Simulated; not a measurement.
Theory: DFT PBE, scalar-relativistic, plane waves, PAW. All cells share a 420 eV cutoff and Γ-centred k meshes spaced at most about 0.3 Å⁻¹ (about 0.25 or finer for metals, 2π included). Collinear spin in cells that started with moments and kept them past the coarse steps, no spin elsewhere.

Each of these unrelaxed guesses is relaxed in cell and atoms within its symmetry. A guess keeps its type if space group and coordination stay and the shape of the cell changes little (axis ratios within about 15 %, angles within 6°); the volume may change.

1. CrCo (collinear spin from parallel moments)

Space group P6_3/mmc (No. 194). a = 3.050 Å, b = 3.050 Å, c = 4.461 Å, α = 90.00°, β = 90.00°, γ = 120.00°
| atom | site | symmetry | x | y | z |
| --- | --- | --- | --- | --- | --- |
| Cr | 2c | -6m2 | 0.3333 | 0.6667 | 0.2500 |
| Co | 2a | -3m. | 0.0000 | 0.0000 | 0.0000 |

2. GaW2F

Space group P-3m1 (No. 164). a = 3.403 Å, b = 3.403 Å, c = 5.816 Å, α = 90.00°, β = 90.00°, γ = 120.00°
```
atom  site  symmetry       x       y       z
  Ga    1b      -3m. 0.0000  0.0000  0.5000
   W    2d       3m. 0.6667  0.3333  0.7764
   F    1a      -3m. 0.0000  0.0000  0.0000
```

3. SrMnO2 (collinear spin from parallel moments)

Space group R-3m:H (No. 166). a = 3.110 Å, b = 3.110 Å, c = 15.230 Å, α = 90.00°, β = 90.00°, γ = 120.00°
```
atom  site  symmetry       x       y       z
  Sr    3b       -3m  0.3333  0.6667  0.1667
  Mn    3a       -3m  0.0000  0.0000  0.0000
   O    6c        3m  0.0000  0.0000  0.2632
```

4. Pt

Space group Fm-3m (No. 225). a = 6.666 Å, b = 6.666 Å, c = 6.666 Å, α = 90.00°, β = 90.00°, γ = 90.00°
| atom | site | symmetry | x | y | z |
| --- | --- | --- | --- | --- | --- |
| Pt | 8c | -43m | 0.2500 | 0.7500 | 0.7500 |
| Pt | 4a | m-3m | 0.0000 | 0.0000 | 0.0000 |

Task: Which keep their type?

Result: Guesses 1, 3 and 4 keep their type. Symmetry leaves only the cell edge free in guess 4, so these can't change.

```csv
guess,kept,start group,end group,V start (Å³/atom),V end,"b/a and c/a, end over start",nearest neighbours start,nearest neighbours end
1,yes,P6_3/mmc,P6_3/mmc,9.0,12.5,"1.00, 0.92","Co 8, Cr 6","Co 8, Cr 6"
2,no,P-3m1,P-3m1,14.6,14.4,"1.00, 1.81","F 6, Ga 8, W 6","F 12, Ga 12, W 12"
3,yes,R-3m,R-3m,10.6,14.0,"1.00, 0.98","Mn 6, O 6, Sr 6","Mn 6, O 6, Sr 6"
4,yes,Fm-3m,Fm-3m,24.7,18.6,"1.00, 1.00",Pt 4/8,Pt 4/8
```

Neighbours count within 15 % of an atom's shortest distance; end groups are read at 0.02 Å (0.05 Å in metals).

Spin–orbit coupling, which can matter for Pt and W, is left out. A magnetic state wasn't ruled out in cells without spin, among them GaW2F P-3m1. No Hubbard U is applied to the 3d shell of Mn. The magnetic state reached may not be the lowest. Trial moments died out on the coarse mesh in CrCo P6_3/mmc; another magnetic start might hold. Cells relaxed within their symmetry can be saddle points.

In counts of neighbours, a slash parts the counts of unlike sites.

Wall times, where recorded: PBE single point (4 atoms), 12 s; PBE cell relaxation (4 runs, 3 to 4 atoms), 66 s to 6.4 min each. They ran on one thread of various AMD EPYC, Arm Neoverse and Intel Xeon processors. Launch command: `dft run input.yaml --threads 1 --pin off --max-ram 2560MiB --backend cpu --events-out ev --progress --plain --runs-dir out`. This isn't a like-for-like benchmark. The hosts were shared, and the program was a development build.
